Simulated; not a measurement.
Li3P (BiF3 type) at its r2SCAN geometry, run at 4 levels of theory. The cell comes from a prototype generator: it can be a known phase or a hypothetical one. Spin polarisation is off.

The r2SCAN input:
```yaml
crystal:
  lattice:
    - [0.0, 2.9655817417, 2.9655817417]
    - [2.9655817417, 0.0, 2.9655817417]
    - [2.9655817417, 2.9655817417, 0.0]
  atoms:
    - { symbol: Li, position: [0.25, 0.25, 0.25] }
    - { symbol: Li, position: [0.75, 0.75, 0.75] }
    - { symbol: Li, position: [0.5, 0.5, 0.5] }
    - { symbol: P, position: [0.0, 0.0, 0.0] }
kpoints:
  mp_grid: { grid: [8, 8, 8] }
  band_path:
    path:
      - [0.0, 0.0, 0.0]
      - [0.5, 0.0, 0.5]
      - [0.625, 0.25, 0.625]
      - [0.375, 0.375, 0.75]
      - [0.5, 0.5, 0.5]
      - [0.5, 0.25, 0.75]
      - [-0.065104, 0.0, 0.065104]
      - [0.0, 0.5, 0.5]
    npoints: 1
hamiltonian:
  xc: r2scan
scf:
  occupations: { method: fixed }
  n_extra_bands: 5
output:
  forces: true
  stress: true
  eigenvalues: true
```

Main results, then, where recorded, the levels near the gap in eV from the Fermi energy (columns number the bands from 0), one row a point of the path (Γ, X, U, K, L, W, K–Γ (0.83), X):
```
Crystal: 4 atoms, lattice volume = 52.163 Å³
Symmetry: 48 space group operations
Space group: Fm-3m (ITA 225)
```
```
Basis set: ecut = 500 eV, 1363 PW (Γ)
k-points: 29 of 512
SCF converged after 6 iterations
Free energy (F): -1377.607907 eV
Fermi energy:    4.246295 eV
--- Stress (GPa, compression-positive) ---
       -0.023660       0.000000       0.000000
        0.000000      -0.023660       0.000000
        0.000000       0.000000      -0.023660
  P = ⅓ Tr σ = -0.0237 GPa (-0.237 kbar)
```
```tsv
band_3	band_4	band_5	band_6	band_7	band_8	band_9
-10.160	0.000	0.000	0.000	4.006	4.319	4.319
-9.123	-3.306	-2.168	-2.168	1.936	4.832	8.871
-9.148	-3.031	-2.914	-1.758	2.812	6.264	6.707
-9.148	-3.031	-2.914	-1.758	2.812	6.264	6.707
-9.425	-3.820	-0.618	-0.618	3.478	3.478	3.865
-9.118	-2.813	-2.813	-2.438	4.385	4.602	7.004
-10.095	-0.579	-0.297	0.002	4.148	4.464	4.616
-9.123	-3.306	-2.168	-2.168	1.936	4.832	8.871
```

The r2SCAN gap is indirect, 1.93 eV (K–Γ (0.83 of the way from K) to X), below the direct gap of 4.01 eV at Γ.

**Question.** In the first input these blocks are replaced (the band path and keys that only write files left aside):
```yaml
kpoints:
  mp_grid: { grid: [6, 6, 6] }
hamiltonian:
  xc: hse06
```
What comes out?

**Answer.**
```
Basis set: ecut = 420 eV, 965 PW (Γ)
k-points: 16 of 216
Exchange kernel: α = 0.2500, screened, ω = 0.2079 Å⁻¹, Wigner–Seitz truncation, v(0) = 1046.7874 eV·Å³, q-mesh 6×6×6
hybrid outer 1: dexx = +2.265e-3 eV, tail = 4.51e-6 eV
hybrid outer 2: dexx = +3.696e-8 eV, tail = 2.33e-8 eV, Δε = 1.62e-3 eV
hybrid SCF converged: 2 outer / 7 inner (+2 warm-up)
Free energy (F): -1373.333917 eV
Fermi energy:    3.938710 eV
--- Stress (GPa, compression-positive) ---
       -0.660709       0.000000       0.000000
        0.000000      -0.660709       0.000000
        0.000000       0.000000      -0.660709
  P = ⅓ Tr σ = -0.6607 GPa (-6.607 kbar)
```
```tsv
band_3	band_4	band_5	band_6	band_7	band_8	band_9
-10.857	0.000	0.000	0.000	4.159	4.635	4.635
-9.734	-3.589	-2.348	-2.348	2.155	5.171	9.129
-9.761	-3.288	-3.156	-1.899	3.061	6.632	7.065
-9.761	-3.288	-3.156	-1.899	3.061	6.632	7.065
-10.062	-4.155	-0.660	-0.660	3.753	3.753	4.087
-9.728	-3.049	-3.049	-2.631	4.635	4.955	7.383
-10.788	-0.628	-0.319	0.005	4.350	4.783	4.943
-9.734	-3.589	-2.348	-2.348	2.155	5.171	9.129
```
With HSE06 the valence top lies at K–Γ (0.83 of the way from K) and the conduction bottom at X, 2.15 eV higher; the smallest vertical gap, at Γ, is 4.16 eV. The mean pressure is -0.7 GPa (compression positive), so HSE06 would shrink the cell's volume. The stress of a hybrid is loosely converged here.

**Question.** Another run on the same cell gave
```
Basis set: ecut = 420 eV, 965 PW (Γ)
k-points: 16 of 216
hybrid outer 1: dexx = +5.820e-4 eV, tail = 9.13e-7 eV
hybrid outer 2: dexx = +6.720e-9 eV, tail = 8.72e-9 eV, Δε = 7.31e-4 eV
hybrid SCF converged: 2 outer / 7 inner (+2 warm-up)
Free energy (F): -1373.069037 eV
Fermi energy:    3.963014 eV
--- Stress (GPa, compression-positive) ---
       -0.308989       0.000000       0.000000
        0.000000      -0.308989       0.000000
        0.000000       0.000000      -0.308989
  P = ⅓ Tr σ = -0.3090 GPa (-3.090 kbar)
```
```tsv
band_3	band_4	band_5	band_6	band_7	band_8	band_9
-10.367	0.000	0.000	0.000	4.091	4.616	4.616
-9.318	-3.454	-2.277	-2.277	2.192	5.167	8.956
-9.343	-3.172	-3.057	-1.846	3.076	6.583	6.974
-9.343	-3.172	-3.057	-1.846	3.076	6.583	6.974
-9.625	-3.998	-0.634	-0.634	3.747	3.747	4.048
-9.312	-2.946	-2.946	-2.565	4.587	4.944	7.311
-10.302	-0.620	-0.315	0.008	4.292	4.760	4.919
-9.318	-3.454	-2.277	-2.277	2.192	5.167	8.956
```
Which level of theory gave it?

**Answer.** It is DDH-PBE0, judged by the exchange loop and the size of the gap (a near hybrid could fit too), on 6×6×6; the blocks that differ from the first input, but for the band path:
```yaml
crystal:
  # lattice and atoms as above
  host: atoms
kpoints:
  mp_grid: { grid: [6, 6, 6] }
hamiltonian:
  xc:
    exchange: pbe
    correlation: pbe
    exx: { coeff: inverse_dielectric }
```
The DDH-PBE0 gap is indirect, 2.18 eV (K–Γ (0.83 of the way from K) to X), below the direct gap of 4.09 eV at Γ. The mean stress, -0.3 GPa, is small, and the program warns that its thresholds are loose for a hybrid's stress.

PBE0. Against the first input these blocks differ (the band path and keys that only write files left aside):
```yaml
kpoints:
  mp_grid: { grid: [6, 6, 6] }
hamiltonian:
  xc: pbe0
```

```
Basis set: ecut = 420 eV, 965 PW (Γ)
k-points: 16 of 216
hybrid outer 1: dexx = +3.866e-3 eV, tail = 1.16e-5 eV
hybrid outer 2: dexx = +1.566e-7 eV, tail = 4.57e-9 eV, Δε = 2.75e-3 eV
hybrid SCF converged: 2 outer / 9 inner (+2 warm-up)
Free energy (F): -1373.608799 eV
Fermi energy:    3.594317 eV
--- Stress (GPa, compression-positive) ---
       -0.660809       0.000000       0.000000
        0.000000      -0.660809       0.000000
        0.000000       0.000000      -0.660809
  P = ⅓ Tr σ = -0.6608 GPa (-6.608 kbar)
```
```tsv
band_3	band_4	band_5	band_6	band_7	band_8	band_9
-10.944	0.000	0.000	0.000	4.831	5.320	5.320
-9.817	-3.668	-2.396	-2.396	2.824	5.875	9.856
-9.844	-3.364	-3.227	-1.938	3.742	7.351	7.788
-9.844	-3.364	-3.227	-1.938	3.742	7.351	7.788
-10.147	-4.243	-0.666	-0.666	4.431	4.431	4.770
-9.811	-3.119	-3.119	-2.691	5.341	5.665	8.107
-10.875	-0.645	-0.326	0.010	5.025	5.469	5.636
-9.817	-3.668	-2.396	-2.396	2.824	5.875	9.856
```

The PBE0 gap is indirect, 2.81 eV (K–Γ (0.83 of the way from K) to X), below the direct gap of 4.83 eV at Γ. The mean pressure is -0.7 GPa (compression positive), so PBE0 would shrink the cell's volume. (The program warns that its thresholds are loose for a hybrid's stress.)

Small level splittings and stresses of the hybrids carry the error of their coarser meshes.

Totals of different functionals can't be compared.

Run times: 8 timed runs behind this (inputs of 4 atoms) took 1.8 to 74 s of wall time each (median 8.4 s), on 2 threads of Arm Neoverse V1. Among them: PBE band structure, 1.8 s; r2SCAN single point, 2.3 s; r2SCAN relaxation, 3.1 s; PBE relaxation, 4.5 s; HSE06 single point, 64 s; PBE0 single point, 67 s. Launch command: `dft run input.yaml --threads 2 --pin off --max-ram 2211MiB --backend cpu --events-out ev --progress --plain --runs-dir out`. This isn't a like-for-like benchmark. The machines were shared with other jobs. The program was a development build.
